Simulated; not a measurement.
Theory: DFT PBE, scalar-relativistic, plane waves, PAW. All cells share a 420 eV cutoff and Γ-centred k meshes spaced at most about 0.3 Å⁻¹ (about 0.25 or finer for metals, 2π included). Collinear spin in cells that started with moments and kept them past the coarse steps, no spin elsewhere.

Temperature and zero-point effects are left out.

Compare these two cells of InWS₃, each relaxed at this level.

A. (site moments under 0.1 μB)

```
In W S
1.0
     4.75923    0.00000    0.00000
     0.00000    4.75923    0.00000
     0.00000    0.00000    4.75923
In W S
1 1 3
Direct
  0.00000 0.00000 0.00000
  0.50000 0.50000 0.50000
  0.00000 0.50000 0.50000
  0.50000 0.00000 0.50000
  0.50000 0.50000 0.00000
```

B. (no spin)

```
In W S
1.0
     6.90984    0.00000    0.00000
    -3.45492    5.98410    0.00000
     0.00000    0.00000    5.59047
In W S
2 2 6
Direct
  0.33333 0.66667 0.75000
  0.66667 0.33333 0.25000
  0.00000 0.00000 0.00000
  0.00000 0.00000 0.50000
  0.16565 0.83435 0.25000
  0.83435 0.66870 0.75000
  0.33130 0.16565 0.75000
  0.83435 0.16565 0.75000
  0.66870 0.83435 0.25000
  0.16565 0.33130 0.25000
```

Question: Which is lower in energy, and by how much?

Answer: B is lower, by 130 meV/atom. A has the cubic perovskite type, space group Pm-3m (No. 221), 21.6 Å³/atom and no gap on its mesh; B has the hexagonal perovskite (2H) type, space group P6_3/mmc (No. 194), 23.1 Å³/atom and no gap. The lower one is the more open, so pressure narrows the difference. In A, In has 12 S at 3.37 Å; around W lie 6 S at 2.38 Å; S has 2 W at 2.38 Å, 4 In at 3.37 Å and 8 S at 3.37 Å. In B, In is surrounded by 12 S at 3.44–3.45 Å; around W lie 6 S at 2.43 Å and 2 W at 2.80 Å; S is surrounded by 2 W at 2.43 Å, 8 S at 3.43–3.48 Å and 4 In at 3.44–3.45 Å. Both come from invented guesses.

Spin–orbit coupling, which can matter for W, is left out. A magnetic state wasn't ruled out in cells without spin, among them P6_3/mmc. Cells relaxed within their symmetry can be saddle points.

Of two of the runs behind this (PBE cell relaxation; inputs of 5 to 10 atoms), the shorter needed 2.2 min of wall time and the longer 4.3 min, on one thread of Intel Xeon at 2.5 GHz (Skylake/Cascade Lake). Launch command: `dft run input.yaml --threads 1 --pin off --max-ram 2560MiB --backend cpu --events-out ev --progress --plain --runs-dir out`. The hosts were shared, so the times are rough. The program was a development build.
